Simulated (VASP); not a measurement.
# Al₃₁N₃₁O: excited state by fixed occupations

Al₃₁N₃₁O, defect, 63 atoms in the cell. PBE, excited states by fixed occupations; PAW potentials Al, N, O (PBE set).

Electron moved: highest filled to lowest empty minority-spin level, shared evenly among levels of one energy; Spin moment (muB): 2.

## Input

INCAR.step1:
```
ALGO = Normal
EDIFF = 1E-6
EDIFFG = -0.01
ENCUT = 450
GGA = PE
IBRION = 2
ISMEAR = 0
ISPIN = 2
ISYM = 0
LASPH = T
LCHARG = F
LMAXMIX = 4
LORBIT = 11
LREAL = Auto
LWAVE = T
MAGMOM = 0.0317 0.0317 0.0317 0.0317 0.0317 0.0317 0.0317 0.0317 0.0317 0.0317 0.0317 0.0317 0.0317 0.0317 0.0317 0.0317 0.0317 0.0317 0.0317 0.0317 0.0317 0.0317 0.0317 0.0317 0.0317 0.0317 0.0317 0.0317 0.0317 0.0317 0.0317 0.0317 0.0317 0.0317 0.0317 0.0317 0.0317 0.0317 0.0317 0.0317 0.0317 0.0317 0.0317 0.0317 0.0317 0.0317 0.0317 0.0317 0.0317 0.0317 0.0317 0.0317 0.0317 0.0317 0.0317 0.0317 0.0317 0.0317 0.0317 0.0317 0.0317 0.0317 0.0317
NBANDS = 151
NELM = 200
NSW = 80
NUPDOWN = 2
PREC = Accurate
SIGMA = 0.01
```

INCAR.step2, as INCAR.step1 but for:
```
- ALGO = Normal
- EDIFF = 1E-6
- EDIFFG = -0.01
- IBRION = 2
- ISMEAR = 0
- NBANDS = 151
- NSW = 80
- NUPDOWN = 2
+ ALGO = All
+ EDIFF = 1E-5
+ FERDO = 125*1 1*0 2*0.5 24*0
+ FERWE = 128*1 24*0
+ ISMEAR = -2
+ ISTART = 1
+ LDIAG = F
+ NBANDS = 152
```

INCAR.step3, as INCAR.step2 but for:
```
+ EDIFFG = -0.03
+ IBRION = 2
+ NSW = 40
+ POTIM = 0.2
```

INCAR.step4, as INCAR.step3 but for:
```
- ALGO = All
- EDIFF = 1E-5
- EDIFFG = -0.03
- FERDO = 125*1 1*0 2*0.5 24*0
- FERWE = 128*1 24*0
- IBRION = 2
- ISMEAR = -2
- ISTART = 1
- LDIAG = F
- LWAVE = T
- NBANDS = 152
- NSW = 40
- POTIM = 0.2
+ ALGO = Normal
+ EDIFF = 1E-6
+ ISMEAR = 0
+ LWAVE = F
+ NBANDS = 151
+ NUPDOWN = 2
```

KPOINTS:
```
k-points
0
Gamma
  1 1 1
```

POSCAR.step1:
```
Al31N31O
1.0
    8.8000000000      0.0000000000      0.0000000000
    0.0000000000      8.8000000000      0.0000000000
    0.0000000000      0.0000000000      8.8000000000
Al N O
31 31 1
Direct
   -0.0011301000      0.2491004800      0.2489538600
    0.2505111500     -0.0023152500      0.2514072000
    0.2494490900      0.2491096300      0.0003857400
    0.0011734300      0.0003893000      0.5011963000
    0.0001526800      0.2513973200      0.7514149500
    0.2498869600      0.0016354600      0.7501872000
    0.2500987400      0.2489528700      0.4996718400
    0.0008836200      0.4985083600      0.0007382100
    0.0003961500      0.7503154100      0.2474926200
    0.2498826800      0.5007366600      0.2491330100
    0.2501026200      0.7472976400      0.0007629500
   -0.0007527600      0.5009901800      0.4979059200
    0.0007866700      0.7497307500      0.7509177300
    0.2489480600      0.4992972100      0.7525482400
    0.2490568700      0.7491977000      0.4996857000
    0.4988380000      0.0013527900      0.0019602400
    0.4991998800      0.2480386000      0.2513317900
    0.7512595300      0.0009337000      0.2513142200
    0.7490141800      0.2498085300     -0.0015728500
    0.4983884500      0.0011148900      0.4992364600
    0.5025904200      0.2500843000      0.7492722400
    0.7509066900      0.0020468900      0.7505524200
    0.7486168800      0.2504215900      0.5015631800
    0.4994395000      0.4991208600      0.0011550500
    0.5001590500      0.7487471100      0.2495684700
    0.7491412900      0.5003366700      0.2501246400
    0.7513073300      0.7508064400     -0.0017767400
    0.5004624900      0.5010192400      0.5005180400
    0.5011705200      0.7493754800      0.7489195100
    0.7510569000      0.4987892400      0.7475459800
    0.7511651100      0.7491770600      0.4996522000
    0.1234113900      0.1234937200      0.1236856900
    0.1245901700      0.3754204500      0.3723888500
    0.3758547400      0.1236568200      0.3737882800
    0.3757702900      0.3749151900      0.1232540500
    0.1270961300      0.1240220200      0.6252810400
    0.1252271500      0.3766037800      0.8744821900
    0.3761455600      0.1241569400      0.8762751500
    0.3741329700      0.3745884000      0.6271545100
    0.1253601900      0.6251247300      0.1275477800
    0.1254106300      0.8740725700      0.3758348000
    0.3736571800      0.6262821800      0.3763704300
    0.3743489100      0.8742864800      0.1252005700
    0.1250160900      0.6238889900      0.6256455500
    0.3726796900      0.6245081100      0.8745409800
    0.3746894700      0.8753491200      0.6236045200
    0.6256687700      0.1247952800      0.1242611200
    0.6234467900      0.3736555600      0.3754094600
    0.8739047200      0.1250729500      0.3762068000
    0.8761734600      0.3767731800      0.1246633000
    0.6237668800      0.1261596900      0.6253518200
    0.6262772200      0.3750125600      0.8763586900
    0.8759618000      0.1258141100      0.8755721900
    0.8754519300      0.3752648100      0.6252567100
    0.6261252200      0.6244182000      0.1269723700
    0.6248792700      0.8761197500      0.3748974500
    0.8747197000      0.6273093700      0.3746484700
    0.8735486200      0.8741885400      0.1246395100
    0.6274490800      0.6252349500      0.6260621700
    0.6238618200      0.8754006900      0.8757630400
    0.8770473000      0.6242087800      0.8756857800
    0.8753438500      0.8738389600      0.6249778900
    0.1247006000      0.8723575400      0.8756803100
```

Commands (each step's output is kept before the next begins):
```
cat potpaw_PBE.64/Al/POTCAR potpaw_PBE.64/N/POTCAR potpaw_PBE.64/O/POTCAR > POTCAR
cp INCAR.step1 INCAR
cp POSCAR.step1 POSCAR
mpirun -np 4 vasp_gam > vasp.out
cp CONTCAR POSCAR
cp INCAR.step2 INCAR
mpirun -np 4 vasp_gam > vasp.out
cp INCAR.step3 INCAR
mpirun -np 4 vasp_gam > vasp.out
cp CONTCAR POSCAR
rm WAVECAR CHG
cp INCAR.step4 INCAR
mpirun -np 4 vasp_gam > vasp.out
```

## Result

- Vertical excitation (eV): 0.87
- Zero-phonon line (eV): 0.83
- Vertical emission (eV): 0.80

Limits: The levels moved can belong to the host crystal rather than to the defect; other total spins weren't compared; the defect repeats every 8.8 Å, so neighbours still act on it.

VASP 6.6.1 took 1124 s on 4 cores (AMD EPYC 7R13 (Zen 3)), a shared host.
